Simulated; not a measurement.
The calculation used DFT PBE, scalar-relativistic, plane waves, PAW. Settings: cutoff 420 eV, Γ-centred meshes spaced at most about 0.3 Å⁻¹, and about 0.25 Å⁻¹ or finer for metals (2π included), Gaussian smearing. No spin polarisation.

Formation energies are uncorrected and refer to the elements' standard structures at the same level (O₂ as a molecule).

All energies are static (0 K, no zero-point motion). The comparison covers the computed candidates alone. An odd number of electrons in the primitive cell allows no gap without spin; a larger cell or a magnetic state could open one. The cell is a metal run without spin; a magnetic state may lie lower.

A search for LaO4 gave 6 distinct relaxed structures. Coordination counts O atoms around La (those within 1.25 times the shortest such distance or 1.15 times the sum of covalent radii; a plus sign parts nearer from farther groups). Cells relaxed within their symmetry can be saddle points.

Question: Which structure of LaO4 came out lowest?

Answer: The one with space group P6/mmm (No. 191), reached from: random cell. It has a = 4.227 Å, c = 3.844 Å, 11.9 Å³/atom, no gap on the mesh. La is surrounded by 12 O at 2.73 Å; O is surrounded by 1 O at 1.40 Å, 4 O at 2.44–2.45 Å and 3 La at 2.73 Å. Its energy over the elements is −1.25 eV/atom. Whether it is stable depends on the other phases of the system, which aren't compared here. An observed structure of this formula, if there is one, may be missing.

```
CELL_PARAMETERS angstrom
4.22668 0.00000 0.00000
-2.11334 3.66041 0.00000
0.00000 0.00000 3.84396
ATOMIC_POSITIONS crystal
La 0.00000 0.00000 0.50000
O 0.33333 0.66667 0.18162
O 0.33333 0.66667 0.81838
O 0.66667 0.33333 0.81838
O 0.66667 0.33333 0.18162
```

Question: How much higher is the P-4m2 structure with 22.1 Å³/atom and coordination La 4+2 (reached from: random cell)?

Answer: 159 meV/atom. It has no gap on its mesh. It holds O–O pairs (shortest 1.22 Å, as in O₂).

Question: How much higher is the Im-3m structure with 17.1 Å³/atom and coordination La 8 (reached from: GeF4 type (I-43m), changed on relaxing)?

Answer: 1.00 eV/atom. It has no gap on its mesh.

Some types were kept out of the candidates beforehand, so the set may lack a known form.
